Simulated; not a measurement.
**Zn started on an In site next to H started midway between two neighbours in bixbyite In2O3, 81 atoms, charge −1 (first site at 0.534, 0.500, 0.250 in fractions of the cell)**

All numbers come from an electronic-structure code (PAW, plane waves, no spin–orbit coupling) at the single k point (¼, ¼, ¼) without its symmetry partners. The atoms were relaxed with PBEsol in a fixed cell; other functionals are single points on those atoms unless said otherwise. The valence top and gap of the host come from its small cell on a dense mesh, with the band extrema sought between the mesh points, lined up by the mean potential, PBEsol gap 1.04 eV, r²SCAN gap 1.65 eV. The charge correction uses an assumed dielectric constant of 9.

Cell: a = 10.161 Å, b = 10.161 Å, c = 10.161 Å, α = 90.00°, β = 90.00°, γ = 90.00°.

Nearest atoms after relaxation, from the placed atom (for vacancies from the middle of the vacant sites): O at 2.05 Å, H at 2.09 Å, O at 2.10 Å, O at 2.12 Å, O at 2.13 Å, O at 2.19 Å, O at 2.38 Å, In at 3.14 Å.

Chemical potentials μ are those of reference phases of the elements at zero temperature by the same functional (the usual solids, diamond for C, grey Sn, and the molecules H2, N2, O2, F2, Cl2, Br2 and S8).

| functional | E(defect) − E(host) − Σ nμ + q·E_VBM (eV) | monopole (eV) | alignment (eV) | formation energy at E_F = VBM (eV) | moment (μB) | wall time, shared host |
| --- | --- | --- | --- | --- | --- | --- |
| PBEsol | 2.32 | 0.22 | 0.04 | 2.58 | 0.0 | 11 s on NVIDIA GB200 (relaxation) |

**Question.** Estimate the formation energy and moment that r²SCAN gives on these atoms.

**Answer.** 3.42 eV at E_F = VBM (3.16 eV before the monopole term 0.22 eV and the alignment 0.04 eV), moment 0.0 μB.

**Question.** How does the monopole term follow by hand for this cubic cell?

**Answer.** q²·α·e²/(4πε₀)/(2εL) with the Madelung constant α = 2.837 and e²/4πε₀ = 14.40 eV·Å: 1 × 2.837 × 14.40 / (2 × 9 × 10.161) = 0.22 eV.

r²SCAN one-electron levels near the gap (the ten most localised at most), from the host's valence top, not corrected for the charge's images:

```tsv
level (eV)	spin	filling	atoms sharing it	element of the atom with most weight
-0.25	up	1.00	36.6	spread
-0.25	down	1.00	36.6	spread
-0.22	up	1.00	37.4	spread
-0.22	down	1.00	37.4	spread
-0.07	up	1.00	39.0	spread
-0.07	down	1.00	39.0	spread
-0.05	up	1.00	30.8	spread
-0.05	down	1.00	30.8	spread
0.15	up	1.00	9.8	O
0.15	down	1.00	9.8	O
```

The charge may sit partly in a band of the host, at the cell's one k point and not at the band edge; then the formation energy is too high and the charge correction doesn't apply as it stands.

All elements are taken at their own reference at once; growth conditions shift these energies, within the limits that competing phases set.

One k point and a cell of this size can leave errors of several tenths of an eV in such numbers.
